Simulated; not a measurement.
Suppose Na₂ZnCu₄ takes space group P6/mmm (No. 191), with Na on 2c; Zn on 1b; Cu on 3g and 1a.

The calculation used DFT PBE, scalar-relativistic, plane waves, PAW. Cutoff 420 eV, Γ-centred mesh, Gaussian smearing, no spin polarisation.

Formation energies are uncorrected and refer to the elements' standard structures at the same level.

Problem. Give the relaxed lattice parameters and positions.

Solution.

Space group P6/mmm (No. 191). a = 5.117 Å, b = 5.117 Å, c = 5.036 Å, α = 90.00°, β = 90.00°, γ = 120.00°
```
atom  site  symmetry       x       y       z
  Na    2c      -6m2  0.3333  0.6667  0.0000
  Zn    1b     6/mmm  0.0000  0.0000  0.5000
  Cu    3g       mmm  0.5000  0.0000  0.5000
  Cu    1a     6/mmm  0.0000  0.0000  0.0000
```

Na has 9 Cu at 2.92–2.95 Å and 3 Na at 2.95 Å; Zn has 8 Cu at 2.52–2.56 Å; Cu on a site of symmetry mmm has 2 Zn at 2.56 Å, 4 Cu at 2.56 Å and 4 Na at 2.92 Å; Cu on a site of symmetry 6/mmm has 2 Zn at 2.52 Å and 6 Na at 2.95 Å. Another local minimum with the same sites may exist.

Problem. Where does its energy lie, and is it a metal?

Solution. The energy over the elements is +0.20 eV/atom and the gap on the 6×6×6 mesh of the 7-atom cell is 0 eV (a metal). The separate elements lie lower, so it is unstable against them.

The last run used Gaussian smearing of 0.10 eV. Symmetry constrained the relaxation, so the result can be a saddle point. Another cell of the same search, in P6/mmm, lies 57 meV/atom lower, so this cell isn't the stable form at this level.

Run times: 3 of the runs behind this (PBE cell relaxation; inputs of 7 atoms) needed 28 s to 2.9 min of wall time each, on one thread of Arm Neoverse V2. Launch command: `dft run input.yaml --threads 1 --pin off --max-ram 2560MiB --backend cpu --events-out ev --progress --plain --runs-dir out`. The hosts were shared, and the program was a development build.
